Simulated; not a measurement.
# Sn₂GeSe₂: stable or not

The structure comes from a generated guess, relaxed at this level; another structure or a mixture of phases may lie lower.

Method: DFT PBE, scalar-relativistic, plane waves, PAW. The final run on the 5-atom cell used 420 eV, a Γ-centred 12×12×4 mesh, 0.10 eV smearing and no spin polarisation.

```yaml
crystal:
  lattice:
    - [3.90841, 0.00000, 0.00000]
    - [-1.95420, 3.38478, 0.00000]
    - [0.00000, 0.00000, 9.67722]
  atoms:
    - { symbol: Sn, position: [0.66667, 0.33333, 0.37392] }
    - { symbol: Sn, position: [0.33333, 0.66667, 0.62608] }
    - { symbol: Ge, position: [0.00000, 0.00000, 0.00000] }
    - { symbol: Se, position: [0.66667, 0.33333, 0.82637] }
    - { symbol: Se, position: [0.33333, 0.66667, 0.17363] }
```

The zero of energy is the elements' standard structures at the same level; no fitted shifts are applied. The references include grey tin.

Question: These tests were run: energy against the elements; phonons on a 2×2×1 q mesh. What do they show?

Answer:

```
                       test                           result
energy against the elements                    −0.13 eV/atom
  phonons on a 2×2×1 q mesh  imaginary modes down to 8i cm⁻¹
```

It fails none of these tests outright. Whether a mixture of other phases lies lower isn't tested here. Undecided within the accuracy: phonons on a 2×2×1 q mesh.

The reference form of Se is held partly by dispersion forces, which this level lacks. The run for the phonons used a 12×12×4 k mesh and Fermi–Dirac smearing of 0.15 eV.

Wall times, where recorded: PBE single point (5 atoms), 2 s; PBE cell relaxation (2 runs, 5 atoms), 32 to 47 s each; PBE phonon run, 19 min. They ran on one thread of AMD EPYC 9R45 (Zen 5). Launch command: `dft run input.yaml --threads 1 --pin off --max-ram 2560MiB --backend cpu --events-out ev --progress --plain --runs-dir out`. Each time covers all that its run computed. The hosts were shared, so the times are rough. The program was a development build.
